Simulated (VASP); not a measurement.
Here is a VASP 6.6.1 calculation.

Contents of INCAR:

```
SYSTEM = Mg2Si
PREC     = Accurate       ! precision mode
ENCUT    = 520            ! plane-wave cutoff, eV
EDIFF    = 1E-6           ! SCF threshold, eV
ISMEAR   = 0              ! smearing method
SIGMA    = 0.03           ! smearing width, eV
LREAL    = .FALSE.        ! projectors in reciprocal space
LASPH    = .TRUE.         ! aspherical terms in the spheres
NELM     = 120            ! most SCF steps
ALGO     = Fast           ! electronic algorithm
ISIF     = 2              ! what is computed and relaxed
LWAVE    = .FALSE.        ! write WAVECAR
LCHARG   = .FALSE.        ! write CHGCAR
LDIPOL   = .TRUE.       
IDIPOL   = 3            
DIPOL    = 0.5 0.5 0.500
GGA      = PE             ! functional
IBRION   = 2              ! ionic algorithm
NSW      = 90             ! ionic steps
EDIFFG   = -0.01          ! ionic threshold
KPAR     = 8
```

KPOINTS

```
Automatic mesh
0
G
  7 7 1
  0 0 0
```

File POSCAR:

```
Mg2Si
1.0
    4.4967607000      0.0000000000      0.0000000000
   -2.2483804000      3.8943090000      0.0000000000
    0.0000000000      0.0000000000     37.8652562200
Mg Si
14 7
Direct
    0.0000000000      0.0000000000      0.1848660400
    0.3333330000      0.6666670000      0.2333479800
    0.6666670000      0.3333330000      0.2818299300
    0.0000000000      0.0000000000      0.3303118700
    0.3333330000      0.6666670000      0.3787938100
    0.6666670000      0.3333330000      0.4272757600
    0.0000000000      0.0000000000      0.4757603500
    0.3333330000      0.6666670000      0.5242423000
    0.6666670000      0.3333330000      0.5727242400
    1.0000000000      1.0000000000      0.6212061900
    0.3333330000      0.6666670000      0.6696881300
    0.6666670000      0.3333330000      0.7181700700
    0.0000000000      0.0000000000      0.7666520200
    0.3333330000      0.6666670000      0.8151339600
    0.6666670000      0.3333330000      0.2091056900
    0.3333330000      0.6666670000      0.3060722300
    0.0000000000      0.0000000000      0.4030361100
    0.6666670000      0.3333330000      0.5000000000
    0.3333330000      0.6666670000      0.5969638900
    0.0000000000      0.0000000000      0.6939304300
    0.6666670000      0.3333330000      0.7908943100
```

Potentials or basis: VASP PAW PBE potentials, release 64 (Mg, Si).

Launch:

```sh
$ cat potpaw_PBE.64/Mg/POTCAR potpaw_PBE.64/Si/POTCAR > POTCAR
$ mpirun -np 8 vasp_std > vasp.out
```

Predict the band gap on the k mesh.

0.42 eV, indirect (least direct gap 1.12 eV).

Predict the energy gained by relaxing.

6.3 meV/atom.

Final structure:
```
Mg Si
1.0
     4.49676    0.00000    0.00000
    -2.24838    3.89431    0.00000
     0.00000    0.00000   37.86526
Mg Si
14 7
Direct
  0.00000 0.00000 0.18942
  0.33333 0.66667 0.23347
  0.66667 0.33333 0.28095
  0.00000 0.00000 0.32993
  0.33333 0.66667 0.37853
  0.66667 0.33333 0.42710
  0.00000 0.00000 0.47566
  0.33333 0.66667 0.52434
  0.66667 0.33333 0.57290
  0.00000 0.00000 0.62147
  0.33333 0.66667 0.67007
  0.66667 0.33333 0.71905
  0.00000 0.00000 0.76653
  0.33333 0.66667 0.81058
  0.66667 0.33333 0.20702
  0.33333 0.66667 0.30577
  0.00000 0.00000 0.40280
  0.66667 0.33333 0.50000
  0.33333 0.66667 0.59720
  0.00000 0.00000 0.69423
  0.66667 0.33333 0.79298
```

The PBE relaxation behind this (21 atoms in its input) needed 12 min (wall time) on 8 MPI ranks of Intel Xeon Platinum 8488C (Sapphire Rapids). The host was shared with other jobs.
